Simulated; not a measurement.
Input and command of a calculation (plane waves; scalar-relativistic PAW potentials unless the input names others):

```yaml
crystal:
  lattice:
    - [4.1463503323, 0.0, 0.0]
    - [-2.0731751662, 3.5204360007, 0.0]
    - [0.0, 0.0, 28.0]
  atoms:
    - { symbol: Zn, position: [0.3333333333, 0.6666666667, 0.504605206] }
    - { symbol: Se, position: [0.6666666667, 0.3333333333, 0.495394794] }
  periodic: [true, true, false]
basis:
  ecutwfc: 420
  xc_grid: 2
kpoints:
  mp_grid: { grid: [12, 12, 1] }
hamiltonian:
  xc: pbe
  dispersion: d3bj
scf:
  occupations: { method: gaussian, width: 0.02 }
output:
  forces: true
  eigenvalues: true
  stress: true
relax:
  adjacent_minimum: "off"
  f_tol: 0.01
  max_steps: 40
```

```bash
dft run input.yaml --threads 1 --pin off --max-ram 2560MiB --backend cpu --events-out ev --progress --plain --runs-dir out
```

Abridged log:
```
Warning: output.stress: scf.convergence.dr2_threshold = 1e-7 eV (the SCF's general default) is looser than the 2e-10 eV advised for a printed stress (1e-10 eV for each atom of the cell: 2). ...
Basis set: ecut = 420 eV, 7929 PW (Γ), exchange–correlation on 60×60×384 points (8 copies of the dense FFT grid, shifted against one another)
Bands: 18, of which v1, the nominal top of the filled ones, is band 14 counted from 1 (13 counted from 0)
Symmetry: 2 space group operations
k-points: 43 of 144 (time reversal used)
SCF iter   1: F=—  HF=-8789.310961 eV  |F-HF|=—  |Δ(HF+E_count)|=         —  Δρ=9.81e-4  dr2=6.34e-3  ethr=1.77e-3  ⟨swp⟩=10.7  Hψ=5762  notcnv=0
SCF iter   2: F=—  HF=-8789.311312 eV  |F-HF|=—  |Δ(HF+E_count)|=   3.51e-4  Δρ=5.03e-4  dr2=1.95e-3  ethr=2.26e-5  ⟨swp⟩=4.7  Hψ=2259  notcnv=0
SCF iter   3: F=—  HF=-8789.311138 eV  |F-HF|=—  |Δ(HF+E_count)|=   1.74e-4  Δρ=2.13e-4  dr2=2.93e-4  ethr=6.96e-6  ⟨swp⟩=2.8  Hψ=1351  notcnv=0
SCF iter   4: F=—  HF=-8789.311296 eV  |F-HF|=—  |Δ(HF+E_count)|=   1.59e-4  Δρ=9.28e-5  dr2=2.98e-5  ethr=1.05e-6  ⟨swp⟩=3.3  Hψ=1347  notcnv=0
SCF iter   5: F=—  HF=-8789.311354 eV  |F-HF|=—  |Δ(HF+E_count)|=   5.72e-5  Δρ=4.05e-5  dr2=7.09e-6  ethr=1.06e-7  ⟨swp⟩=2.9  Hψ=1630  notcnv=0
SCF iter   6: F=-8789.311362 eV  HF=-8789.311361 eV  |F-HF|=3.80e-7  |Δ(HF+E_count)|=   7.77e-6  Δρ=6.24e-6  dr2=1.25e-7  ethr=8.93e-9  ⟨swp⟩=13.9  Hψ=4980  notcnv=0
SCF iter   7: F=-8789.311362 eV  HF=-8789.311362 eV  |F-HF|=1.42e-8  |Δ(HF+E_count)|=   4.25e-7  Δρ=1.62e-6  dr2=6.79e-9  ethr=4.47e-10  ⟨swp⟩=5.5  Hψ=3633  notcnv=0
SCF iter   8: F=-8789.311362 eV  HF=-8789.311362 eV  |F-HF|=5.12e-9  |Δ(HF+E_count)|=   1.18e-8  Δρ=5.93e-7  dr2=9.09e-10  ethr=2.42e-11  ⟨swp⟩=2.0  Hψ=2584  notcnv=0
SCF 1 converged in 8 iterations: F = -8789.311362 eV  dr2 = 9.09e-10
relax step   1: F+E_penalty+E_count = -8789.31136174 eV  Δ(F+E_penalty+E_count) = +0.000e0 eV  max|allowed force component| = 1.523e-1 eV/Å  Δτ_max = 0.0000 Å  (8 SCF iters, dr2 threshold 2.50e-6 eV, accepted)
Initial density: handed on by an earlier stage of this run
Initial wavefunctions: those handed on with the density
   ...
SCF iter   1: F=—  HF=-8789.314782 eV  |F-HF|=—  |Δ(HF+E_count)|=         —  Δρ=5.32e-4  dr2=3.12e-3  ethr=9.53e-5  ⟨swp⟩=5.0  Hψ=2727  notcnv=0
SCF iter   2: F=—  HF=-8789.314473 eV  |F-HF|=—  |Δ(HF+E_count)|=   3.09e-4  Δρ=3.57e-4  dr2=1.78e-3  ethr=1.11e-5  ⟨swp⟩=3.8  Hψ=1919  notcnv=0
SCF iter   3: F=—  HF=-8789.314079 eV  |F-HF|=—  |Δ(HF+E_count)|=   3.94e-4  Δρ=1.82e-4  dr2=1.14e-4  ethr=6.34e-6  ⟨swp⟩=3.0  Hψ=1399  notcnv=0
SCF iter   4: F=—  HF=-8789.314108 eV  |F-HF|=—  |Δ(HF+E_count)|=   2.83e-5  Δρ=4.42e-5  dr2=5.59e-6  ethr=4.08e-7  ⟨swp⟩=3.2  Hψ=1443  notcnv=0  defer=1
SCF iter   5: F=—  HF=-8789.314110 eV  |F-HF|=—  |Δ(HF+E_count)|=   2.03e-6  Δρ=1.46e-5  dr2=6.34e-7  ethr=2.00e-8  ⟨swp⟩=2.7  Hψ=1397  notcnv=0
SCF iter   6: F=-8789.314109 eV  HF=-8789.314110 eV  |F-HF|=3.54e-7  |Δ(HF+E_count)|=   9.89e-8  Δρ=9.22e-6  dr2=2.01e-7  ethr=1.17e-9  ⟨swp⟩=11.3  Hψ=4589  notcnv=0
SCF 3 converged in 6 iterations: F = -8789.314109 eV  dr2 = 2.01e-7
relax step   3: F+E_penalty+E_count = -8789.31410931 eV  Δ(F+E_penalty+E_count) = -1.310e-3 eV  max|allowed force component| = 5.051e-3 eV/Å  Δτ_max = 0.0360 Å  (6 SCF iters, dr2 threshold 3.28e-7 eV, accepted)
SCF iter   1: F=—  HF=-8789.314102 eV  |F-HF|=—  |Δ(HF+E_count)|=         —  Δρ=9.24e-6  dr2=2.01e-7  ethr=7.16e-10  ⟨swp⟩=1.0  Hψ=2580  notcnv=0
SCF iter   2: F=-8789.314109 eV  HF=-8789.314110 eV  |F-HF|=1.51e-7  |Δ(HF+E_count)|=   7.21e-6  Δρ=5.77e-6  dr2=8.60e-8  ethr=3.57e-10  ⟨swp⟩=4.9  Hψ=4038  notcnv=0
SCF 4 converged in 2 iterations: F = -8789.314109 eV  dr2 = 8.60e-8
relax step   4: F+E_penalty+E_count = -8789.31410945 eV  Δ(F+E_penalty+E_count) = -1.407e-7 eV  max|allowed force component| = 5.058e-3 eV/Å  Δτ_max = 0.0000 Å  (2 SCF iters, accepted)
SCF converged after 2 iterations
Free energy (F): -8789.314109 eV
Harris-Foulkes:  -8789.314110 eV  (|F-HF|=1.51e-7)
Internal energy: -8789.314109 eV  (E = F + TS)
E sigma→0 (E₀):  -8789.314109 eV
Fermi energy:    -5.086976 eV
  E_disp       = -0.265332  (pairwise vdW)
--- Forces (eV/Å), atoms counted from 1 ---
  atom   1  Zn     0.00000000    -0.00506208    -0.00239762
  atom   2  Se     0.00000000     0.00505389     0.00240261
--- 2D stress c σ (N/m, compression-positive) ---
       -0.845631       0.000000       0.000000
        0.000000      -0.341793       0.000000
        0.000000       0.000000       0.000000
  P = ½ c Tr σ = -0.5937 N/m
  ° read free of the cell's end (the report's vacuum.weakly_bound_levels)
--- Relaxed structure (4 steps of the walk, 4 accepted, 0 SCFs on fresh bases) ---
  F+E_penalty+E_count = -8789.31410945 eV   max|allowed force component| = 5.058e-3 eV/Å
  cell:  # Å, volume = 408.7149 Å³
    - [4.1463503323, 0.0, 0.0]
    - [-2.07317516, 3.52043600, 0.0]
    - [0.0, 0.0, 28.0]
  atoms:
    - { symbol: Zn, position: [0.33207666, 0.66415333, 0.50311514] }
    - { symbol: Se, position: [0.66792333, 0.33584666, 0.49688485] }
```

Apart from outputs and empty bands, the input differs from a reference run on usual settings in basis.xc_grid: not typed → 2. The reference, at the same start, ended its own course with largest force 0.006 eV/Å, gap on the mesh 1.70 eV. This run converged in 20 SCF iterations over all its steps (reference: 20) with an energy at zero smearing within 0.01 meV/atom of the reference's, largest force 0.006 eV/Å, gap on the mesh 1.70 eV.

It took 97 s on 1 thread of Arm Neoverse V2, on a shared host, peak memory 0.68 GiB.